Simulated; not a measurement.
Method: DFT PBE, scalar-relativistic, plane waves, PAW. All cells share a 420 eV cutoff and Γ-centred k meshes spaced about 0.3 Å⁻¹ or finer (0.25 for metals, 2π included). No spin polarisation.

Relaxed structures of Be₂Re₂Ge₃P₂, with energies over the first row. Coordination counts Be, Ge or Re atoms around P (for each partner element, those within 1.25 times its shortest distance or 1.15 times the sum of covalent radii, where it is the nearest in units of that sum or under 1.3; a plus sign parts groups by distance over the sum of covalent radii; a slash parts the counts of unlike sites).

```
#   form                              sites  V (Å³/atom)  coordination  ΔE (meV/atom)
1  P-3m1      Be 2d; Re 2c; Ge 2d, 1b; P 2d         14.2           P 6              0
2   P4mm  Be 2c; Re 2c; Ge 2c, 1a; P 1a, 1b         16.0       P 4/4+4            103
3  P-3m1      Be 2c; Re 2d; Ge 2d, 1b; P 2d         14.0           P 3            148
```

A further structure, relaxed alike:

```
Be Re Ge P
1.0
     3.01976    0.00000    0.00000
    -1.50988    2.61519    0.00000
     0.00000    0.00000   16.59941
Be Re Ge P
2 2 3 2
Direct
  0.33333 0.66667 0.60539
  0.66667 0.33333 0.39461
  0.33333 0.66667 0.93299
  0.66667 0.33333 0.06701
  0.33333 0.66667 0.29104
  0.66667 0.33333 0.70896
  0.00000 0.00000 0.50000
  0.00000 0.00000 0.16516
  0.00000 0.00000 0.83484
```

**Question.** Where does it fall in the ranking, and at what energy?

**Answer.** It falls between rows 1 and 2, 45 meV/atom above row 1, with space group P-3m1 (No. 164) and 14.6 Å³/atom. Counting Be, Ge or Re atoms around P, this cell has P 3+3 and row 1 has P 6. Be is surrounded by 6 Ge at 2.45–2.47 Å and 6 Be at 3.02 Å; Re has 3 P at 2.39 Å, 3 Re at 2.83 Å and 6 Re at 3.02 Å; around Ge on a site of symmetry 3m lie 3 Be at 2.45 Å, 3 P at 2.72 Å and 6 Ge at 3.02 Å; around P lie 3 Re at 2.39 Å, 3 Ge at 2.72 Å and 6 P at 3.02 Å; 1 more site not described.

Even the lowest cell shown lies +0.21 eV/atom against the elements' standard structures at this level. Spin–orbit coupling, which can matter for Re, is left out. Trial moments fell under 0.15 μB along the way in P-3m1 and P4mm; another start might hold them. With atoms moved at random, row 1 came back. Row 2, row 3 and the further cell had no clear such test and can be saddle points. Some types were kept out of the candidates beforehand, so the set may lack a known form.

Wall times, where recorded: PBE single point (4 runs, 9 atoms), 9.7 to 25 s each on one thread; PBE cell relaxation (4 runs, 9 atoms), 80 s to 3.6 min each on one thread; PBE phonon run, 7.5 min on 3 threads. They ran on Arm Neoverse V2. Launch command of the longest: `dft run input.yaml --threads 3 --pin off --max-ram 7680MiB --backend cpu --events-out ev --progress --plain --runs-dir out`. The times give a sense of scale, and aren't a controlled comparison. The hosts were shared, so the times are rough. The program was a development build.
